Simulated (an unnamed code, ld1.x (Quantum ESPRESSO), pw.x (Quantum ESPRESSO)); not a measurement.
# Equation-of-state test of one TM potential (Cd (Z = 48))

Cd (Z = 48), norm-conserving Troullier–Martins (Kleinman–Bylander form), made with ld1.x (Quantum ESPRESSO) 7.5 (PBE, scalar-relativistic). Core [Kr], reference 4d10 5s2 5p0. Waves: 5p (bound, empty): rc 2.92 bohr; 4d (bound): rc 1.68 bohr; 5s (bound): rc 2.04 bohr. Local part: the s channel. Core correction: none.

Atomic tests: cutoffs needed: 70 Ry and 110 Ry (the cutoffs (Ry, on a coarse ladder) from which the occupation-weighted sum of valence levels, in a spherical-Bessel basis at the reference potential, stays within 10 and 1 mRy of its value at 400 Ry); ghost test: no extra level below or beside the all-electron valence levels (p, d, s, f tested) (spherical-Bessel basis up to 400 Ry, 20 bohr box); largest excitation error: -181 meV (all-electron minus pseudo) for 4d9 5s2 5p1, out of 7 test configurations.

Crystal test: bcc Cd in pw.x 7.5, no spin, 13³ k-points, Fermi–Dirac smearing 0.01 Ry, cutoffs 135/540 Ry. The reference is all-electron LAPW (unnamed code) with the same functional, mesh and smearing; V0 and B0 come from Birch–Murnaghan fits to the pressures at five volumes. Errors are pseudo minus all-electron; Δ is the rms difference of the E(V) curves that follow from these fits, minima aligned, over ±6 % about the mean V0. Mesh and smearing are coarse, so the numbers serve the comparison and aren't converged zero-temperature values; the lattice is a test structure that the element need not adopt.

All-electron: a0 = 3.603 Å (V0 = 23.38 Å³/atom), B0 = 37.4 GPa.

Problem. How far does the potential miss the all-electron equation of state?

Solution. mean pressure error (GPa): +0.91; a0 (Å): 3.631; a0 error (%): +0.79; B0 error (%): -3.8; Δ (meV/atom): 4.5. This is a poor potential for the solid.

| V (Å³/atom) | P all-electron (GPa) | P pseudo (GPa) |
| --- | --- | --- |
| 22.321 | 2.01 | 3.16 |
| 22.909 | 0.82 | 1.83 |
| 23.496 | -0.18 | 0.72 |
| 24.083 | -1.00 | -0.21 |
| 24.671 | -1.68 | -0.98 |

Problem. At the middle volume, how do free energy and pressure move when the wave cutoff is lowered (ecutrho kept at four times it)?

Solution.

```csv
cutoff (Ry),shift of F (meV/atom),shift of P (GPa)
61,+345.9,-20.59
81,+23.6,+0.06
108,+8.1,-0.23
```

Input at the middle volume:

```
&control
  calculation='scf', prefix='x', pseudo_dir='./', outdir='./tmp', tstress=.true., disk_io='none'
/
&system
  ibrav=0, nat=1, ntyp=1, ecutwfc=135, ecutrho=540, nbnd=14,
  occupations='smearing', smearing='fd', degauss=0.01
/
&electrons
  conv_thr=1e-09, mixing_beta=0.4, electron_maxstep=70
/
ATOMIC_SPECIES
Cd 1.0 Cd.UPF
CELL_PARAMETERS angstrom
  -1.80431066 1.80431066 1.80431066
  1.80431066 -1.80431066 1.80431066
  1.80431066 1.80431066 -1.80431066
ATOMIC_POSITIONS crystal
Cd 0.0000 0.0000 0.0000
K_POINTS automatic
13 13 13 0 0 0
```

```bash
pw.x < Cd.scf.in > Cd.scf.out
```

Lines of the output:

```
Message from routine setup:
     using ibrav=0 with symmetry is DISCOURAGED, use correct ibrav instead
     lattice parameter (alat)  =       5.9057  a.u.
     unit-cell volume          =     158.5589 (a.u.)^3
     number of electrons       =        12.00
     number of Kohn-Sham states=           14
     kinetic-energy cutoff     =     135.0000  Ry
     charge density cutoff     =     540.0000  Ry
     scf convergence threshold =      1.0E-09
     Exchange-correlation= PBE
     number of k points=    84  Fermi-Dirac smearing, width (Ry)=  0.0100
     iteration #  1     ecut=   135.00 Ry     beta= 0.40
     total energy              =     -92.34980237 Ry
     estimated scf accuracy    <       0.01125811 Ry
     iteration #  2     ecut=   135.00 Ry     beta= 0.40
     total energy              =     -92.35097464 Ry
     estimated scf accuracy    <       0.00120499 Ry
     iteration #  3     ecut=   135.00 Ry     beta= 0.40
     total energy              =     -92.35112128 Ry
     estimated scf accuracy    <       0.00019746 Ry
     iteration #  4     ecut=   135.00 Ry     beta= 0.40
     total energy              =     -92.35112739 Ry
     estimated scf accuracy    <       0.00000094 Ry
     iteration #  5     ecut=   135.00 Ry     beta= 0.40
     total energy              =     -92.35112759 Ry
     estimated scf accuracy    <       0.00000008 Ry
     iteration #  6     ecut=   135.00 Ry     beta= 0.40
     total energy              =     -92.35112760 Ry
     estimated scf accuracy    <          3.9E-09 Ry
     iteration #  7     ecut=   135.00 Ry     beta= 0.40
     the Fermi energy is    10.4738 ev
!    total energy              =     -92.35112760 Ry
     estimated scf accuracy    <          5.0E-10 Ry
     smearing contrib. (-TS)   =      -0.00169730 Ry
     The total energy is F=E-TS. E is the sum of the following terms:
     one-electron contribution =     -23.92818394 Ry
     hartree contribution      =      21.70908645 Ry
     xc contribution           =     -13.28239284 Ry
     ewald contribution        =     -76.84793996 Ry
     convergence has been achieved in   7 iterations
          total   stress  (Ry/bohr**3)                   (kbar)     P=        7.18
     Message from routine punch:
     Nothing written, as per user request (disk_io='none')
```

The run at the middle volume (84 k-points, 7 iterations) took about 46 s on one core of a shared host (Neoverse-V2, 192 threads, 742 GiB, load 60).
